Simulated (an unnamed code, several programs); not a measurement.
KNaBr2 as one 4-atom ordering (R-3m) on the rocksalt lattice, relaxed with PBE in the unnamed code (plane waves, PAW): the symmetry is R-3m (No. 166, trigonal); a = 4.488 Å, c = 22.206 Å in the conventional setting, 32.28 Å³ an atom. Na has 6 Br at 3.08 Å; K has 6 Br at 3.30 Å; Br has 3 Na at 3.08 Å and 3 K at 3.30 Å. The cell was then scaled with its shape and fractional coordinates held, which makes it stiffer than a relaxed compression. (Calculated; spin-unpolarised; the phase may be known or hypothetical.)

```tsv
V (Å³/atom)	E (meV/atom)
30.342	6.77
32.279	0.00
33.248	1.31
34.216	5.10
```

Problem. Pass a cubic E = c₀ + c₁u + c₂u² + c₃u³, with u = V − 32.521 Å³, through these points.

Solution. c₀ = 0.07, c₁ = +0.653, c₂ = 1.517, c₃ = -0.0889 (meV and Å³).

Problem. Where is the minimum, and what bulk modulus follows?

Solution. dE/du = 0 at u = -0.211, so V₀ = 32.31 Å³. B = V₀ d²E/dV² = 32.31 × (2c₂ + 6c₃u) = 32.31 × 3.147 = 102 meV/Å³, and 1 meV/Å³ is 0.16022 GPa: 16 GPa. A third-order Birch-Murnaghan fit to all five points gives 32.31 Å³ and 16 GPa.

Problem. Predict the energy and the pressure at the withheld volume, 31.311 Å³.

Solution. With u = -1.210: E ≈ 1.66 meV and P = −dE/dV ≈ +0.55 GPa. The run gives 1.63 meV and, from its stress, +0.54 GPa.

Time and hardware: 5 of the runs behind this (PBE single point; inputs of 4 atoms) took 2.1 to 2.3 s of wall time each (median 2.2 s), on 2 threads of Arm Neoverse V2. Launch command: `dft run input.yaml --threads 2 --pin off --max-ram 2764MiB --backend cpu --events-out ev --progress --plain --runs-dir out`. The hosts were shared, and the unnamed code was a development build.
